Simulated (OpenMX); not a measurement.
Runs of OpenMX 3.8.5 on AlRu. The structure is tetragonal, space group P4/mmm (No. 123). The conventional cell has a = 2.888 Å, b = 2.888 Å, c = 3.917 Å, α = 90.00°, β = 90.00°, γ = 90.00°. Around Al (site symmetry 4/mmm) lie 8 Ru at 2.83 Å and 4 Al at 2.89 Å. Ru (site symmetry 4/mmm) has 8 Al at 2.83 Å and 4 Ru at 2.89 Å as nearest neighbours. The cell was built by a generator and needn't be a form met in nature.

```tsv
cell	gap on the mesh (eV)	pressure (GPa)
P4/mmm, 16.34 Å³/atom	none	-20.2
P4/mmm, 15.08 Å³/atom	none	(a)
P4/mmm, 14.45 Å³/atom	none	-4.0
P4/mmm, 15.71 Å³/atom	none	-16.1
P4/mmm, 16.97 Å³/atom	none	(b)
```

Alike in all rows: task single point; level PBE; potentials or basis OpenMX 2013 PBE set, Al7.0-s2p2d1, Ru7.0-s3p2d2, grid cutoff 400 Ry; no spin polarisation; k mesh 7 × 7 × 5; smearing fermi-dirac 0.05 eV.

Q: Fill in the values left out.

A: (a) -10.9; (b) -23.4.

Caveats: the basis of atomic orbitals isn't converged, which shifts pressures, moduli and gaps.

A k mesh can miss the band edges, and the runs leave out spin-orbit coupling on Ru.

A gap of «none» marks a metal or a gap under the smearing width.

Cost: 5 timed runs behind this (PBE single point; inputs of 2 atoms) needed 52 to 68 s of wall time each (median 62 s), on one thread of Arm Neoverse V2. Launch command: `openmx AlRu.dat -nt 1 > AlRu.std`. The hosts were shared, so the times are rough.
